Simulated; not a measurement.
The calculation used DFT PBE, scalar-relativistic, plane waves, PAW. Settings: cutoff 420 eV, Γ-centred meshes spaced at most about 0.3 Å⁻¹ (2π included), Gaussian smearing. No spin polarisation.

These are static total energies at zero pressure.

Two forms of PdPt₃Se₈ were relaxed alike.

A. Space group P-1 (No. 2), triclinic, a = 5.751 Å, b = 5.914 Å, c = 9.334 Å, α = 89.6°, β = 89.8°, γ = 90.0°. Pd is surrounded by 4 Se at 2.45–2.47 Å; Pt on its first site is surrounded by 4 Se at 2.44–2.45 Å; around Pt on its second site lie 4 Se at 2.45–2.46 Å; Pt on its third site is surrounded by 4 Se at 2.45–2.46 Å; around Se on its first site lie 2 Pt at 2.45–2.46 Å and 1 Se at 2.45 Å; 3 more sites not described.

B. Space group P-3m1 (No. 164), trigonal, a = 3.752 Å, c = 25.001 Å. Pd has 6 Se at 2.53 Å; Pt on a site of symmetry 3m is surrounded by 6 Se at 2.53 Å; around Pt on a site of symmetry -3m lie 6 Se at 2.53 Å; Se on its first site has 3 Pd at 2.53 Å; Se on its second site has 3 Pt at 2.53 Å; 2 more sites not described.

Problem. Which is lower in energy, and by how much?

Solution. B is lower, by 66 meV/atom. A has space group P-1 (No. 2), 26.5 Å³/atom and a gap of 1.08 eV on its mesh; B has Pd and Pt ordered on cadmium iodide sites, space group P-3m1 (No. 164), 25.4 Å³/atom and a gap of 0.42 eV. Counting Se atoms around Pd and Pt (those within 1.25 times the shortest such distance or 1.15 times the sum of covalent radii, 1.27 where that leaves under three), A has Pd 4, Pt 4 and B has Pd 6, Pt 6. A holds Se–Se pairs (shortest 2.43 Å); in B the shortest Se–Se distance is 3.39 Å. Both come from invented guesses. Shaken at random and relaxed again, B came back.

No dispersion correction is applied, so the spacing and binding between layers, chains or molecules are poorly described (P-1, P-3m1), and this can change margins and order among such cells. These runs have no spin–orbit coupling, which can matter for Pt. Kohn–Sham gaps at this level usually fall short of measured ones. Cells without such a test can be saddle points.
